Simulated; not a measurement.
# Is this structure of SiB$_{2}$ stable?

Atoms and cell were relaxed at zero pressure (1.9 % in volume from the start). The relaxed cell:

```yaml
crystal:
  lattice:
    - [2.98142, 0.00000, 0.00000]
    - [-1.49071, 2.58199, 0.00000]
    - [0.00000, 0.00000, 3.53550]
  atoms:
    - { symbol: B, position: [0.33333, 0.66667, 0.50000] }
    - { symbol: B, position: [0.66667, 0.33333, 0.50000] }
    - { symbol: Si, position: [0.00000, 0.00000, 0.00000] }
```

Space group P6/mmm (No. 191); conventional cell a = 2.981 Å, b = 2.981 Å, c = 3.535 Å, α = 90.00°, β = 90.00°, γ = 120.00°.

All energies were calculated with an electronic-structure code (PBE; 420 eV; 11×11×9 Γ-centred mesh; fermi-dirac occupations of width 0.100 eV). Spin: none; no U, no spin-orbit coupling.

Problem. What is its formation energy?

Solution. 0.524 eV an atom at 0 K against the elements' lowest computed crystals and the free molecules of gases, with no empirical correction.

Problem. Does it lie on the convex hull?

Solution. Among the phases that we computed and relaxed alike, the lowest mixture with other formulas is 11 % Si + 89 % SiB3 (shares of atoms). The cell lies 560 meV an atom above it, so it would gain by splitting into them.

The start was: a known structure type with other elements put in, at an estimated volume. An invented cell need not be a known compound.

Caveats: differences under 20 meV an atom lie within the error of meshes and cutoff; the relaxation keeps the start's symmetry, so a distorted cell may lie lower; no dispersion correction, which matters between weakly bound layers.

The run behind this (3 atoms in its input) took 15 s of wall time on 2 threads of AMD EPYC 9R14 (Zen 4). The command was `dft run input.yaml --threads 2 --pin off --max-ram 3584MiB --backend cpu --events-out ev --progress --plain --runs-dir out`. The host was shared, and the program was a development build.
